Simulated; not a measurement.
# Band table of GaSb (begun as wurtzite type, now distorted wurtzite)

```xyz
4
Lattice="2.7921 0.0000 0.0000 -1.3961 2.4180 0.0000 0.0000 0.0000 9.7677" Properties=species:S:1:pos:R:3 pbc="T T T"
Ga    0.0000    1.6120    0.5630
Ga    1.3961    0.8060    5.4469
Sb    0.0000    1.6120    3.1097
Sb    1.3961    0.8060    7.9935
```

The cell comes from a relaxation on PAW files under the same functional, begun from a prototype that needn't be the stable phase.

All numbers are PBE results (scalar-relativistic) from the program, with a Γ-centred 9×9×5 k mesh, Fermi–Dirac smearing of 0.05 eV, no spin polarisation. Methods: LAPW: all electrons, basis error target 1 meV/atom.

This run: volume at 0.55 of the series' base cell.

Spin–orbit coupling is left out, which matters for the heavy atoms.

Path points, in fractions of the reciprocal vectors: Γ (0.000, 0.000, 0.000), M (0.500, 0.000, 0.000), K (0.333, 0.333, 0.000), A (0.000, 0.000, 0.500), L (0.500, 0.000, 0.500), H (0.333, 0.333, 0.500). Levels in eV from the Fermi level; bands 27 to 51, counted from the lowest band of the run. The gap is zero, the pressure 51.8 GPa.

```
# k(1/Å) point b27 b28 b29 b30 b31 b32 b33 b34 b35 b36 b37 b38 b39 b40 b41 b42 b43 b44 b45 b46 b47 b48 b49 b50 b51
0.000 Γ -16.57 -15.87 -15.72 -15.55 -15.54 -15.54 -15.54 -15.54 -15.39 -15.39 -15.39 -15.39 -12.13 -8.53 -8.00 -0.56 0.52 8.65 8.65 9.21 9.27 9.27 10.34 10.41 11.61
0.325 - -16.26 -15.73 -15.63 -15.57 -15.56 -15.50 -15.50 -15.45 -15.40 -15.40 -15.35 -15.19 -11.71 -8.15 -7.55 -0.14 0.86 4.74 5.44 6.88 7.65 7.91 9.30 9.39 9.89
0.650 - -15.81 -15.69 -15.63 -15.60 -15.56 -15.54 -15.42 -15.41 -15.38 -15.38 -14.41 -14.00 -10.44 -6.99 -6.25 -0.56 0.04 1.01 2.03 3.18 4.65 5.38 6.18 7.75 8.21
0.974 - -15.74 -15.73 -15.66 -15.63 -15.56 -15.50 -15.44 -15.43 -15.26 -15.26 -12.32 -11.84 -8.34 -5.28 -4.98 -4.90 -4.08 -1.21 1.60 2.07 3.14 3.61 3.82 5.32 7.20
1.299 M -15.76 -15.76 -15.68 -15.66 -15.50 -15.48 -15.45 -15.44 -15.21 -15.21 -9.56 -9.30 -8.69 -8.32 -5.85 -5.07 -2.26 -2.08 -1.77 0.44 2.61 3.27 5.77 6.56 6.63
1.487 - -15.73 -15.73 -15.67 -15.66 -15.50 -15.48 -15.46 -15.45 -15.23 -15.23 -9.44 -9.18 -8.52 -8.16 -5.72 -4.93 -2.11 -1.96 -1.65 0.51 1.03 1.65 4.78 5.92 6.75
1.674 - -15.67 -15.66 -15.65 -15.63 -15.50 -15.49 -15.49 -15.48 -15.29 -15.29 -9.07 -8.81 -8.03 -7.68 -5.33 -4.51 -1.75 -1.73 -1.50 -1.34 -0.82 0.79 2.26 4.93 6.16
1.862 - -15.62 -15.61 -15.57 -15.57 -15.53 -15.53 -15.49 -15.48 -15.37 -15.37 -8.47 -8.22 -7.23 -6.90 -4.81 -4.02 -3.91 -3.66 -1.20 -0.90 -0.84 0.44 1.01 2.46 4.65
2.049 K -15.59 -15.59 -15.58 -15.56 -15.52 -15.52 -15.45 -15.45 -15.45 -15.44 -7.81 -7.81 -6.18 -6.18 -6.06 -5.47 -3.77 -3.77 -2.01 0.05 0.05 0.13 0.75 0.75 3.91
2.424 - -15.63 -15.61 -15.58 -15.57 -15.57 -15.55 -15.50 -15.49 -15.34 -15.33 -11.03 -10.53 -7.11 -4.45 -4.31 -3.79 -3.26 -2.95 -2.75 -0.08 0.15 2.49 2.90 3.01 4.84
2.799 - -15.73 -15.63 -15.62 -15.60 -15.59 -15.56 -15.44 -15.43 -15.39 -15.36 -13.87 -13.43 -9.87 -6.47 -5.69 -0.56 -0.06 0.80 1.04 1.49 2.62 3.29 4.22 6.59 6.84
3.175 - -16.18 -15.71 -15.62 -15.56 -15.56 -15.50 -15.48 -15.46 -15.40 -15.40 -15.28 -15.08 -11.57 -8.02 -7.40 -0.01 0.96 4.56 4.94 5.48 5.91 7.85 8.57 9.81 10.36
3.550 Γ -16.57 -15.87 -15.72 -15.55 -15.54 -15.54 -15.54 -15.54 -15.39 -15.39 -15.39 -15.39 -12.13 -8.53 -8.00 -0.56 0.52 8.65 8.65 9.21 9.27 9.27 10.34 10.41 11.61
3.630 - -16.55 -15.93 -15.69 -15.55 -15.54 -15.54 -15.54 -15.54 -15.39 -15.39 -15.39 -15.39 -12.05 -9.10 -7.38 -1.32 1.32 8.67 8.67 8.71 9.24 9.24 10.34 10.41 11.65
3.710 - -16.50 -16.05 -15.64 -15.56 -15.54 -15.54 -15.54 -15.54 -15.39 -15.39 -15.39 -15.39 -11.83 -9.80 -6.50 -2.42 2.53 7.63 8.72 8.72 9.15 9.15 10.35 10.40 11.75
3.791 - -16.41 -16.18 -15.60 -15.57 -15.54 -15.54 -15.54 -15.54 -15.39 -15.39 -15.39 -15.39 -11.47 -10.44 -5.55 -3.50 3.79 6.38 8.81 8.81 9.04 9.04 10.36 10.39 11.91
3.871 A -16.30 -16.30 -15.58 -15.58 -15.54 -15.54 -15.54 -15.54 -15.39 -15.39 -15.39 -15.39 -11.00 -11.00 -4.55 -4.55 5.09 5.09 8.92 8.92 8.92 8.92 10.37 10.37 12.07
4.196 - -16.04 -16.04 -15.57 -15.57 -15.50 -15.50 -15.50 -15.50 -15.40 -15.40 -15.29 -15.29 -10.58 -10.58 -4.14 -4.14 4.86 4.86 5.60 5.60 7.20 7.20 8.97 8.97 9.68
4.521 - -15.75 -15.75 -15.62 -15.62 -15.54 -15.54 -15.42 -15.42 -15.38 -15.38 -14.24 -14.24 -9.32 -9.32 -2.97 -2.97 -0.23 -0.23 4.10 4.10 4.96 4.96 6.74 6.74 8.44
4.846 - -15.73 -15.73 -15.65 -15.65 -15.52 -15.52 -15.44 -15.44 -15.26 -15.26 -12.11 -12.11 -7.27 -7.27 -4.99 -4.99 -1.43 -1.43 0.29 0.29 3.43 3.43 6.05 6.05 7.65
5.170 L -15.76 -15.76 -15.67 -15.67 -15.49 -15.49 -15.44 -15.44 -15.21 -15.21 -9.41 -9.41 -8.59 -8.59 -5.00 -5.00 -3.48 -3.48 1.06 1.06 2.90 2.90 3.75 3.75 7.41
5.358 - -15.73 -15.73 -15.67 -15.67 -15.49 -15.49 -15.45 -15.45 -15.23 -15.23 -9.29 -9.29 -8.43 -8.43 -4.87 -4.87 -3.34 -3.34 1.13 1.13 1.31 1.31 3.88 3.88 5.87
5.545 - -15.67 -15.67 -15.64 -15.64 -15.49 -15.49 -15.48 -15.48 -15.29 -15.29 -8.92 -8.92 -7.94 -7.94 -4.48 -4.48 -2.95 -2.95 -1.32 -1.32 1.38 1.38 3.39 3.39 4.31
5.733 - -15.62 -15.62 -15.57 -15.57 -15.53 -15.53 -15.49 -15.49 -15.37 -15.37 -8.33 -8.33 -7.15 -7.15 -4.21 -4.21 -3.58 -3.58 -2.23 -2.23 0.42 0.42 2.54 2.54 4.83
5.921 H -15.59 -15.59 -15.57 -15.57 -15.52 -15.52 -15.45 -15.45 -15.44 -15.44 -7.79 -7.79 -6.30 -6.30 -5.80 -5.80 -3.26 -3.26 -1.50 -1.50 -1.08 -1.08 2.82 2.82 5.38
6.296 - -15.63 -15.63 -15.57 -15.57 -15.56 -15.56 -15.50 -15.50 -15.33 -15.33 -10.82 -10.82 -6.07 -6.07 -4.26 -4.26 -3.02 -3.02 -0.53 -0.53 1.02 1.02 1.87 1.87 6.76
6.671 - -15.69 -15.69 -15.60 -15.60 -15.57 -15.57 -15.44 -15.44 -15.37 -15.37 -13.69 -13.69 -8.76 -8.76 -2.47 -2.47 -0.23 -0.23 0.89 0.89 4.23 4.23 5.26 5.26 7.39
7.046 - -15.98 -15.98 -15.56 -15.56 -15.52 -15.52 -15.47 -15.47 -15.40 -15.40 -15.21 -15.21 -10.44 -10.44 -4.01 -4.01 4.67 4.67 5.36 5.36 5.87 5.87 9.07 9.07 9.68
7.421 A -16.30 -16.30 -15.58 -15.58 -15.54 -15.54 -15.54 -15.54 -15.39 -15.39 -15.39 -15.39 -11.00 -11.00 -4.55 -4.55 5.09 5.09 8.92 8.92 8.92 8.92 10.37 10.37 12.07
```

Time and hardware: the run behind this (4 atoms in its input) took 60 s of wall time on one thread of Intel Xeon Platinum 8488C (Sapphire Rapids), with a peak memory of 0.51 GiB. Launch command: `dft run input.yaml --threads 1 --pin off --max-ram 3072MiB --backend cpu --events-out ev --progress --plain --runs-dir out`. The host was shared, and the program was a development build.
